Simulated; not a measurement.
## Levels of theory for WTe2 (bilayer, stacking AA)

All numbers come from a plane-wave code. (Calculated; spin-unpolarised; the phase may be known or hypothetical.)

A WTe2 bilayer, stacking AA, relaxed with r2SCAN+rVV10. In-plane lattice: a = 3.536 Å, b = 3.536 Å, γ = 120.0°; thickness between the outer nuclei 11.45 Å. Around W lie 6 Te at 2.72 Å; around Te lie 3 W at 2.72 Å.

Gaps on the r2SCAN+rVV10 cell, each the least over its mesh and the special points:

| level | k mesh | gap (eV) | kind | edges | least direct gap (eV) |
| --- | --- | --- | --- | --- | --- |
| LDA | 12×12×1 | 1.05 | direct | K | 1.05 |
| PBE | 12×12×1 | 1.07 | direct | K | 1.07 |
| r2SCAN | 12×12×1 | 1.17 | direct | K | 1.17 |
| LC-ωPBE | 6×6×1 alone | 5.10 | direct | K | 5.10 |

PBE: smearing of 0.02 eV; the others have fixed occupations.
Wave cutoffs: 420 eV, 500 eV (r2SCAN).
A mesh marked alone had no extra points solved.

With r2SCAN the gap is 1.17 eV and direct, at K.

Among these functionals the gap stays direct.

No spin-orbit coupling is included; it can move band edges with weight on the heavy atoms by tenths of an eV.

The meshes of the hybrids are coarse, so their gaps aren't converged to the digits shown.

For some runs the program warns that the potential is rough where the density is thin, which bears on empty states near the vacuum.

Cost: 6 timed runs behind this (inputs of 6 atoms) took 18 s to 5.9 min of wall time each (median 44 s), on 4 threads of Intel Xeon Platinum 8259CL (Skylake/Cascade Lake). For example: LDA single point, 18 s; PBE band structure, 25 s; r2SCAN+rVV10 relaxation, 4 min; LC-wPBE single point, 5.9 min. The times give a sense of scale, and aren't a controlled comparison. The hosts were shared, so the times are rough. The program was a development build.
